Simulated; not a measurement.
# Energy ranking of HoAuCl₄ structures

Computed with an electronic-structure code, DFT PBE, scalar-relativistic, plane waves, PAW, and for the lanthanide a 4f-in-core norm-conserving potential. Settings: cutoff 690 eV, Γ-centred meshes spaced at most about 0.3 Å⁻¹, and about 0.25 Å⁻¹ or finer for metals (2π included), Gaussian smearing. No spin polarisation.

Formation energies are uncorrected and refer to the elements' standard structures at the same level (Cl₂ as a molecule).

These are static total energies at zero pressure. The comparison covers the computed candidates alone. Weakly bound directions are ill-defined at this level, which has no dispersion term (P4/mmm), and this can change margins and order among such cells. These runs have no spin–orbit coupling, which can matter for Au. Kohn–Sham gaps at this level usually fall short of measured ones.

Invented guesses were relaxed alike, and ends that match in structure were merged. ΔE counts from the first row. Coordination counts Cl atoms around Au and Ho (those within 1.25 times the shortest such distance or 1.15 times the sum of covalent radii, 1.27 where that leaves under three; a plus sign parts nearer from farther groups; the shortest distance is added where it exceeds 1.18 times the sum of covalent radii). The ends were matched against large subsets of the Crystallography Open Database and the Materials Project, so a missing match doesn't prove that a structure is unreported.

```csv
#,reached from,type and space group,atoms,Å³/atom,coordination,ΔE (meV/atom),gap on mesh (eV),in databases
1,RbAlF4 type (P4/mmm),P4/mmm (No. 123),6,37.7,"Ho 6, Au 8+8 from 4.0 Å",0,0.13,no match
2,random cell,P6/mmm (No. 191),6,22.0,"Ho 12, Au 12 from 3.3 Å",477,0.00,no match
3,HfZrMo4 type (F-43m),F-43m (No. 216),6,22.2,"Ho 12, Au 12 from 3.4 Å",917,0.00,no match
4,PrAlCo4 type (P-6m2),P-6m2 (No. 187),6,23.5,"Ho 15 from 3.5 Å, Au 6",1022,0.00,no match
```

The lowest: Space group P4/mmm (No. 123), tetragonal, a = 5.140 Å, c = 8.551 Å. Ho is surrounded by 6 Cl at 2.57–2.62 Å; Au is surrounded by 8 Cl at 3.99 Å (long against the sum of covalent radii); Cl on a site of symmetry mmm has 2 Ho at 2.57 Å; Cl on a site of symmetry 4mm is surrounded by 1 Ho at 2.62 Å, 1 Cl at 3.30 Å, 4 Cl at 3.67 Å and 4 Au at 3.99 Å. Its energy over the elements is −1.050 eV/atom. It lies below the elements, which doesn't yet make it stable against other compounds or structures. An observed structure of this formula, if there is one, may be missing.

```yaml
crystal:
  lattice:
    - [5.14011, 0.00000, 0.00000]
    - [0.00000, 5.14011, 0.00000]
    - [0.00000, 0.00000, 8.55130]
  atoms:
    - { symbol: Ho, position: [0.00000, 0.00000, 0.00000] }
    - { symbol: Au, position: [0.50000, 0.50000, 0.50000] }
    - { symbol: Cl, position: [0.50000, 0.00000, 0.00000] }
    - { symbol: Cl, position: [0.00000, 0.50000, 0.00000] }
    - { symbol: Cl, position: [0.00000, 0.00000, 0.30696] }
    - { symbol: Cl, position: [0.00000, 0.00000, 0.69304] }
```

The second: Space group P6/mmm (No. 191), hexagonal, a = 4.841 Å, c = 6.496 Å. Around Ho lie 12 Cl at 3.18 Å and 2 Au at 3.25 Å; Au has 2 Ho at 3.25 Å and 12 Cl at 3.29 Å; Cl has 3 Cl at 2.80 Å, 1 Cl at 3.02 Å, 3 Ho at 3.18 Å, 3 Au at 3.29 Å and 1 Cl at 3.47 Å. Counting Cl atoms around Au and Ho, the first has Ho 6, Au 8+8 from 4.0 Å and the second has Ho 12, Au 12 from 3.3 Å. Cells relaxed within their symmetry can be saddle points. Some types were kept out of the candidates beforehand, so the set may lack a known form.

The lanthanide is trivalent by construction, without f bands, f moments or other valences. The reference runs of the other elements, and any phases without the lanthanide, used 420 eV, which shifts energies against them by under 10 meV/atom. The lanthanide's reference is the lowest of its hcp, dhcp and fcc cells.
